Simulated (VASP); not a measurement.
# GeH in VASP: further runs, part 2 of 2

VASP 6.6.1. Earlier steps stand in the parts before.

## 3. Single point, PBE, non-collinear spin, zero start, spin-orbit coupling

Input file INCAR:

```
PREC     = Accurate       # precision mode
ENCUT    = 520            # plane-wave cutoff, eV
EDIFF    = 1E-6           # SCF threshold, eV
ISMEAR   = -1             # smearing method
SIGMA    = 0.02           # smearing width, eV
LREAL    = False          # projectors in reciprocal space
LASPH    = True           # aspherical terms in the spheres
NELM     = 150            # most SCF steps
ALGO     = Normal         # electronic algorithm
ISIF     = 2              # what is computed and relaxed
LWAVE    = False          # write WAVECAR
LCHARG   = False          # write CHGCAR
MAGMOM   = 0 0 0 0 0 0 0 0 0 0 0 0 # initial moments
LORBIT   = 11             # projections on sites
LSORBIT  = True           # spin-orbit coupling
GGA_COMPAT= False        
LORBMOM  = True         
LDIPOL   = True         
IDIPOL   = 3            
DIPOL    = 0.5 0.5 0.319
GGA      = PE             # functional
NBANDS   = 44             # bands
```

Input file KPOINTS:

```
regular mesh
0
Gamma
  6 6 1
```

Input file POSCAR:

```
GeH
1.0
    4.0118177241      0.0000000000      0.0000000000
   -2.0059088620      3.4743360644      0.0000000000
    0.0000000000      0.0000000000     31.3716000000
Ge H
2 2
Direct
    0.3333333333      0.6666666667      0.3304570051
    0.6666666667      0.3333333333      0.3070622799
    0.3333333333      0.6666666667      0.3793750037
    0.6666666667      0.3333333333      0.2581442813
```

Potentials or basis: VASP PAW PBE potentials, release 64 (Ge_d, H).

Launch:

```
> cat potpaw_PBE.64/Ge_d/POTCAR potpaw_PBE.64/H/POTCAR > POTCAR
> mpirun -np 1 vasp_ncl > vasp.out
```

OUTCAR:

```text
PREC = Accurate
   ENCUT = 520
   EDIFF = 1E-6
   ISMEAR = -1
   LREAL = False
   LASPH = True
   NELM = 150
   ISIF = 2
   LORBIT = 11
   LSORBIT = True
   GGA = PE

 ion  position               nearest neighbor table
   1  0.333  0.667  0.330-   3 1.53   2 2.43   2 2.43   2 2.43
   2  0.667  0.333  0.307-   4 1.53   1 2.43   1 2.43   1 2.43
   3  0.333  0.667  0.379-   1 1.53
   4  0.667  0.333  0.258-   2 1.53

  LATTYP: Found a hexagonal cell.
 ALAT       =     4.0118177241
 C/A-ratio  =     7.8197969493

  Lattice vectors:

 A1 = (   4.0118177241,   0.0000000000,   0.0000000000)
 A2 = (  -2.0059088620,   3.4743360644,   0.0000000000)
 A3 = (   0.0000000000,   0.0000000000,  31.3716000000)

Analysis of symmetry for initial positions (statically):
=====================================================================
 Subroutine PRICEL returns:
 Original cell was already a primitive cell.

 Routine SETGRP: Setting up the symmetry group for a
 hexagonal supercell.

 Subroutine GETGRP returns: Found 12 space group operations
 (whereof  6 operations were pure point group operations)
 out of a pool of 24 trial point group operations.

The static configuration has the point symmetry C_3v.
 The point group associated with its full space group is D_3d.

Analysis of symmetry for dynamics (positions and initial velocities):
=====================================================================
 Subroutine PRICEL returns:
 Original cell was already a primitive cell.

 Routine SETGRP: Setting up the symmetry group for a
 hexagonal supercell.

 Subroutine GETGRP returns: Found 12 space group operations
 (whereof  6 operations were pure point group operations)
 out of a pool of 24 trial point group operations.

The dynamic configuration has the point symmetry C_3v.
 The point group associated with its full space group is D_3d.

Analysis of structural, dynamic, and magnetic symmetry:
=====================================================================
 Subroutine PRICEL returns:
 Original cell was already a primitive cell.

[... 526 lines left out ...]
  1        -0.000  -0.000  -0.000
  2         0.000  -0.000   0.000
  3         0.000   0.000   0.000
  4         0.000   0.000   0.000
 ----------------------------------------
           -0.000  -0.000  -0.000

 orbital moment (z)

 # of ion     p       d       tot
 ----------------------------------------
  1         0.000   0.000   0.000
  2         0.000   0.000   0.000
  3        -0.000   0.000  -0.000
  4        -0.000   0.000  -0.000
 ----------------------------------------
           -0.000   0.000   0.000

 Spin-Orbit-Coupling matrix elements

 Ion:    1  E_soc:     -0.0177738
 l=   1
     0.0000000    -0.0019760    -0.0020544
    -0.0019760     0.0000000    -0.0019760
    -0.0020544    -0.0019760     0.0000000
 l=   2
     0.0000000    -0.0001906     0.0000000    -0.0001906    -0.0007630
    -0.0001906     0.0000000    -0.0005828    -0.0001895    -0.0001906
     0.0000000    -0.0005828     0.0000000    -0.0005828     0.0000000
    -0.0001906    -0.0001895    -0.0005828     0.0000000    -0.0001906
    -0.0007630    -0.0001906     0.0000000    -0.0001906     0.0000000
 l=   3
     0.0000000     0.0000000     0.0000000     0.0000000     0.0000000     0.0000000     0.0000000
     0.0000000     0.0000000     0.0000000     0.0000000     0.0000000     0.0000000     0.0000000
     0.0000000     0.0000000     0.0000000     0.0000000     0.0000000     0.0000000     0.0000000
     0.0000000     0.0000000     0.0000000     0.0000000     0.0000000     0.0000000     0.0000000
[... 49 lines left out ...]
 l=   2
     0.0000000     0.0000000     0.0000000     0.0000000     0.0000000
     0.0000000     0.0000000     0.0000000     0.0000000     0.0000000
     0.0000000     0.0000000     0.0000000     0.0000000     0.0000000
     0.0000000     0.0000000     0.0000000     0.0000000     0.0000000
     0.0000000     0.0000000     0.0000000     0.0000000     0.0000000
 l=   3
     0.0000000     0.0000000     0.0000000     0.0000000     0.0000000     0.0000000     0.0000000
     0.0000000     0.0000000     0.0000000     0.0000000     0.0000000     0.0000000     0.0000000
     0.0000000     0.0000000     0.0000000     0.0000000     0.0000000     0.0000000     0.0000000
     0.0000000     0.0000000     0.0000000     0.0000000     0.0000000     0.0000000     0.0000000
     0.0000000     0.0000000     0.0000000     0.0000000     0.0000000     0.0000000     0.0000000
     0.0000000     0.0000000     0.0000000     0.0000000     0.0000000     0.0000000     0.0000000
     0.0000000     0.0000000     0.0000000     0.0000000     0.0000000     0.0000000     0.0000000

 total charge

# of ion       s       p       d       tot
------------------------------------------
    1        1.098   1.364  10.038  12.500
    2        1.098   1.364  10.038  12.500
    3        0.543   0.013   0.000   0.557
    4        0.543   0.013   0.000   0.557
--------------------------------------------------
tot          3.283   2.755  20.076  26.114

 magnetization (x)

# of ion       s       p       d       tot
------------------------------------------
    1       -0.000   0.000   0.000  -0.000
    2        0.000   0.000   0.000   0.000
    3        0.000   0.000   0.000   0.000
    4        0.000   0.000   0.000   0.000
--------------------------------------------------
tot          0.000   0.000   0.000   0.000

 magnetization (y)

# of ion       s       p       d       tot
------------------------------------------
    1        0.000   0.000  -0.000   0.000
    2        0.000   0.000  -0.000   0.000
    3        0.000   0.000   0.000   0.000
    4        0.000   0.000   0.000   0.000
--------------------------------------------------
tot          0.000   0.000  -0.000   0.000

 magnetization (z)

# of ion       s       p       d       tot
------------------------------------------
    1       -0.000   0.000   0.000   0.000
    2       -0.000  -0.000   0.000  -0.000
    3       -0.000   0.000   0.000  -0.000
    4       -0.000   0.000   0.000  -0.000
--------------------------------------------------
tot         -0.000   0.000   0.000  -0.000
```

It took 5 min on 1 thread of AMD EPYC 9R45 (Zen 5), shared host; peak memory 1.3 GiB.

Results:

- Free energy: -15.3935 eV
- Largest force: 0.215 eV/Å
- Net moment: 0.00 μB per cell
- Valence electrons inside the program's atomic spheres: Ge 12.50; H 0.56

Forces on the atoms (eV/Å):
```
Ge   0.000  0.000 -0.037
Ge   0.000  0.000  0.037
H    0.000  0.000  0.215
H    0.000  0.000 -0.215
```

Moments on the atoms (μB; x, y, z):
```
Ge  0.00 0.00 0.00
Ge  0.00 0.00 0.00
H   0.00 0.00 0.00
H   0.00 0.00 0.00
```
